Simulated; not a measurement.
An input:

```yaml
crystal:
  lattice:
    - [2.4569586802, 0.0, 0.0]
    - [0.0, 2.4569586802, 0.0]
    - [0.0, 0.0, 3.4727753544]
  atoms:
    - { symbol: Co, position: [0.0, 0.0, 0.0], spin: 1.7 }
    - { symbol: Co, position: [0.5, 0.5, 0.5], spin: -1.7 }
hamiltonian:
  xc: revpbe
  pseudopotentials:
    kind: paw
    paw:
      Co: "pseudopotentials/Co.paw"
basis:
  ecutwfc: 420
  fft_grid_basis: typed
kpoints:
  mp_grid: { grid: [21, 21, 15], shift: [0, 0, 0] }
magnetization:
  spin_polarized: true
scf:
  occupations: { method: fermi_dirac, width: 0.05 }
output:
  write_density: true
  write_potential: true
  elf: true
  volumetric_format: npy
```

Terminal output

```
Engine: dft, aarch64-unknown-linux-gnu
Pseudopotentials: kind: paw
Pseudopotential: Co, paw, valence charge 17, recommended cutoff 420 eV (normal) 
Functional definition: revPBE
  parameter kappa = 1.245
  parameter beta = 0.06672455060314922
  exchange = pbe_x(kappa = kappa, mu = beta*pi^2/3)
  correlation = pbe_c(beta = beta)
Crystal: 2 atoms, lattice volume = 20.964 Å³
Basis set: ecut = 420 eV, 387 PW (Γ)
Bands: 23, of which v1, the nominal top of the filled ones, is band 17 counted from 1 (16 counted from 0)
Symmetry: 16 space group operations
Space group: P4/mmm (ITA 123), of the structure as read, at distance tolerance 2.8e-5 Å
Magnetic group: BNS 123.350 (UNI 1010), of the structure as read, at distance tolerance 2.8e-5 Å
k-points: 528 of 6615
Non-local potential: Co, projectors of the file, l = 0: 3, l = 1: 2, l = 2: 3, l = 3: 1
PAW form: soft (Blöchl's): semilocal exchange-correlation on the pseudo side does not see the compensation charge
PAW frozen core: Co, regenerated for the run's functional, and the local potential with it (the file was generated under x = pbe(κ = 0.804, μ = 0.2195149727645171), c = pbe(β = 0.06672455060314922))
PAW one-centre angular grid: Co, 590 points (default); XC on 64 Gauss nodes
Initial density: superposition of atomic densities (chi_scale 0.1, normalization cell)
Starting moments: Σ|m| = 3.4 μB on 2 of 2 sites
Starting magnetic order: antiferromagnet; a translation exchanges its spin sublattices: spin-degenerate at every k-point
Initial wavefunctions: pseudopotential atomic-orbital guess
Functional: x = revpbe(κ = 1.245, μ = 0.2195149727645171), c = pbe(β = 0.06672455060314922)
SCF iter   1: F=—  HF=-10258.609029 eV  |F-HF|=—  |Δ(HF+E_count)|=         —  Δρ=1.61e-1 (↑1.61e-1 ↓1.61e-1)  dr2=2.87e0  dr2_m=3.81e0  M=0.000 μB ∫|m|=1.312 μB  β_m=0.30  ethr=3.10e-3  ⟨swp⟩=5.3  Hψ=45757  notcnv=0  defer=10
Mixer restart at iter 1: flushing history
SCF iter   2: F=—  HF=-10257.415484 eV  |F-HF|=—  |Δ(HF+E_count)|=    1.19e0  Δρ=8.40e-2 (↑8.40e-2 ↓8.40e-2)  dr2=1.71e-1  dr2_m=1.30e0  M=0.000 μB ∫|m|=1.507 μB  β_m=0.44  ethr=3.10e-3  ⟨swp⟩=2.6  Hψ=25535  notcnv=0  defer=88
SCF iter   3: F=—  HF=-10258.476051 eV  |F-HF|=—  |Δ(HF+E_count)|=    1.06e0  Δρ=6.99e-2 (↑6.99e-2 ↓6.99e-2)  dr2=1.31e-1  dr2_m=8.88e-1  M=0.000 μB ∫|m|=1.069 μB  β_m=0.40  ethr=5.02e-4  ⟨swp⟩=2.8  Hψ=22433  notcnv=0  defer=88
SCF iter   4: F=—  HF=-10258.823914 eV  |F-HF|=—  |Δ(HF+E_count)|=   3.48e-1  Δρ=3.19e-2 (↑3.19e-2 ↓3.19e-2)  dr2=5.16e-3  dr2_m=1.92e-1  M=0.000 μB ∫|m|=0.566 μB  β_m=0.55  ethr=3.85e-4  ⟨swp⟩=2.1  Hψ=18683  notcnv=0  defer=119
...
iter 1 solved again at ethr=6.65e-12 eV; its pass at ethr=3.10e-3 eV (dr2=2.26e-9 eV) is discarded
SCF iter   1: F=—  HF=-10259.198016 eV  |F-HF|=—  |Δ(HF+E_count)|=         —  Δρ=2.85e-6 (↑2.37e-6 ↓2.85e-6)  dr2=2.27e-9  dr2_m=5.38e-11  M=-3.261 μB ∫|m|=3.559 μB  β_m=0.30  ethr=6.65e-12  ⟨swp⟩=1.3  Hψ=94537  notcnv=0
SCF iter   2: F=-10259.198016 eV  HF=-10259.198016 eV  |F-HF|=2.95e-10  |Δ(HF+E_count)|=  6.95e-10  Δρ=1.30e-6 (↑1.30e-6 ↓8.15e-7)  dr2=5.65e-10  dr2_m=4.82e-11  M=-3.261 μB ∫|m|=3.559 μB  ethr=6.65e-12  ⟨swp⟩=2.9  Hψ=51507  notcnv=0
SCF 3 converged in 2 iterations: F = -10259.198016 eV  dr2 = 5.65e-10
WARN: the starting moments were not kept: 1 of 2 ended reversed and 1 kept their direction, counting a site from 0.1 of the cell's largest site moment. The largest reversed, site 0 (counted from 0, in the order of the report's site_moments_mub), started with +1.7 μB and closes at -1.7e0 μB in its sphere. The starting moments cancel, and the net magnetisation is 3.3e0 μB in size, over 0.1 of its absolute magnetisation of 3.5e0 μB. The SCF closed on another magnetic arrangement than the starting moments describe; that does not show which of the two is lower. This SCF took its magnetisation from a saved state (the deck's checkpoint.read, a session's seed or a resume), or from the single point or search that the run made first, and not from the starting moments. Where the run's atoms have moved since that state, how it is taken is a key of its own (checkpoint.density_extrapolation: follow_atoms, where typed, takes the whole of its magnetisation to them with its atoms, but for some exceptions; the density_extrapolation keyword of a session's seed is the same key). To be rid of a resumed run's state, run its deck in a fresh run directory. To be rid of the state of a single point that the run made first, give starting moments in the input or, where a deck that gives them still makes one, type scf.lower_state_search: off. To try another start, run it without that state.
SCF converged after 2 iterations
Magnetization: -3.2611 μB (15.3694 up, 18.6306 down)
Absolute magnetization: 3.5599 μB (∫|ρ↑−ρ↓|, with the PAW one-centre terms)
Spin contamination: 0.0515 ħ² per cell (⟨S²⟩ above its minimum at these occupations)
Per-site moments (μB) at R_I (Å): [(-1.6989680728458947, 1.013220009534946), (-1.698971467444148, 1.013220009534946)]
Free energy (F): -10259.198016 eV
Harris-Foulkes:  -10259.198016 eV  (|F-HF|=2.95e-10)
Internal energy: -10259.179226 eV  (E = F + TS)
E sigma→0 (E₀):  -10259.188621 eV
Entropy (-TS):   -0.018790 eV (-9.395 meV/atom)
Fermi energy:    19.697069 eV
--- Per-component energies (eV) ---
  E_band       = -460.691397
  E_kinetic    = 909.277824
  E_local      = -5564.776421  (includes V_loc(G=0)·N_el)
  E_nonlocal   = 907.128040
  E_hartree    = 2338.018128
  E_xc         = -319.114937
  E_vxc        = -411.425252  (∫ρ·V_xc dr)
  E_paw        = -3037.503799  (= ΣΔE_a)
  E_vpaw       = -976.930038  (= ΣTr[D̂ρ^β])
  E_aug_tail   = 0.000199  (compensation charges beyond the density's cutoff)
  E_ewald      = -5492.142352
  E_core_change = -0.065908  (= ΣΔE_core)
  E_smearing   = -0.018790  (= −TS)
  E_closure    = 0.000000  (closes the sum)
  Σ components = -10259.198016   (vs F -10259.198016, Δ=0.00e0)
--- Band table (eV; the first three rows and the last of 1056) ---
  k-point 0 ↑: bands = ["-74.5614", "-74.4722", "-37.9539", "-37.7279", "-37.7279", "-37.5839", "-37.5839", "-37.5833", "10.3325", "15.3173", "16.0729", "18.4736", "18.4736", "18.4767", "20.0248", "20.0291", "20.9623", "21.0899", "21.0899", "22.1566", "30.4960", "34.9024", "34.9024"]
  k-point 1 ↑: bands = ["-74.5604", "-74.4732", "-37.9501", "-37.7264", "-37.7264", "-37.5876", "-37.5855", "-37.5855", "10.3937", "15.3157", "16.0961", "18.4468", "18.4941", "18.4941", "20.0017", "20.0347", "20.9516", "21.0482", "21.0482", "21.9138", "30.8382", "35.0043", "35.0043"]
  k-point 2 ↑: bands = ["-74.5576", "-74.4760", "-37.9387", "-37.7217", "-37.7217", "-37.6003", "-37.5901", "-37.5901", "10.5761", "15.3012", "16.1651", "18.3587", "18.5555", "18.5555", "19.9210", "20.0638", "20.9201", "20.9278", "20.9278", "21.3032", "31.7535", "35.3057", "35.3057"]
  k-point 527 ↓: bands = ["-76.5550", "-76.5550", "-39.8828", "-39.8807", "-39.8618", "-39.8590", "-39.7678", "-39.7675", "15.1206", "15.1213", "15.9761", "15.9882", "16.3289", "16.3449", "17.9309", "17.9338", "19.2028", "19.2031", "26.9494", "27.3406", "27.8950", "28.3690", "30.1868"]
```

Command:

```sh
dft run input.yaml --threads 2 --pin off --max-ram 5120MiB --backend cpu --events-out ev --progress --plain --runs-dir out
```

On 2 threads of Arm Neoverse V2 (shared host) this took about 100 s of wall time and 200 s of CPU time.
